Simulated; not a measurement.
Method: DFT PBE, scalar-relativistic, plane waves, PAW. All cells share a 420 eV cutoff and Γ-centred k meshes spaced at most about 0.3 Å⁻¹ (about 0.25 or finer for metals, 2π included). No spin polarisation.

Each guess is relaxed in cell and atoms at zero pressure, on a coarse mesh first where it starts far from rest and then on a converged one. The steps can't lower the symmetry of the start, but it can rise. Energies are static (0 K, no zero-point motion).

Two unrelaxed guesses for LaNb2N2:

A.

```
CELL_PARAMETERS angstrom
3.80561 0.00000 0.00000
-1.90281 3.29576 0.00000
0.00000 0.00000 6.65310
ATOMIC_POSITIONS crystal
La 0.00000 0.00000 0.50000
Nb 0.33333 0.66667 0.00000
Nb 0.66667 0.33333 0.00000
N 0.00000 0.00000 0.87981
N 0.00000 0.00000 0.12019
```

B.

```
CELL_PARAMETERS angstrom
-1.90085 1.90085 5.97677
1.90085 -1.90085 5.97677
1.90085 1.90085 -5.97677
ATOMIC_POSITIONS crystal
La 0.00000 0.00000 0.00000
Nb 0.34430 0.34430 0.00000
Nb 0.65570 0.65570 0.00000
N 0.14110 0.14110 0.00000
N 0.85890 0.85890 0.00000
```

Problem. Where do they end, and which end is lower?

Solution. B ends lower, by 1.33 eV/atom. A: P6/mmm at 16.7 Å³/atom → P6/mmm at 19.7 Å³/atom; B: I4/mmm at 17.3 Å³/atom → I4/mmm at 14.9 Å³/atom. Counting N atoms around La and Nb (those within 1.25 times the shortest such distance or 1.15 times the sum of covalent radii), the end of A has La 2, Nb 6 and the end of B has La 2, Nb 5. The end of A holds N–N pairs (shortest 1.32 Å); in the end of B the shortest N–N distance is 3.12 Å. End of A. Conventional cell: a = 4.356 Å, c = 5.992 Å. Around La lie 2 N at 2.34 Å, 2 N at 3.65 Å and 12 Nb at 3.91 Å; Nb has 3 Nb at 2.52 Å, 6 N at 2.60 Å and 6 La at 3.91 Å; around N lie 1 N at 1.32 Å, 1 La at 2.34 Å and 6 Nb at 2.60 Å. End of B. Conventional cell: a = 3.117 Å, c = 15.367 Å. La is surrounded by 2 N at 2.64 Å, 4 La at 3.12 Å and 8 Nb at 3.60 Å; Nb has 5 N at 2.21 Å, 8 Nb at 2.98–3.12 Å and 4 La at 3.60 Å; N has 5 Nb at 2.21 Å and 1 La at 2.64 Å.

Ends held by symmetry can be saddle points. A magnetic state wasn't ruled out in cells without spin, among them I4/mmm, P6/mmm.
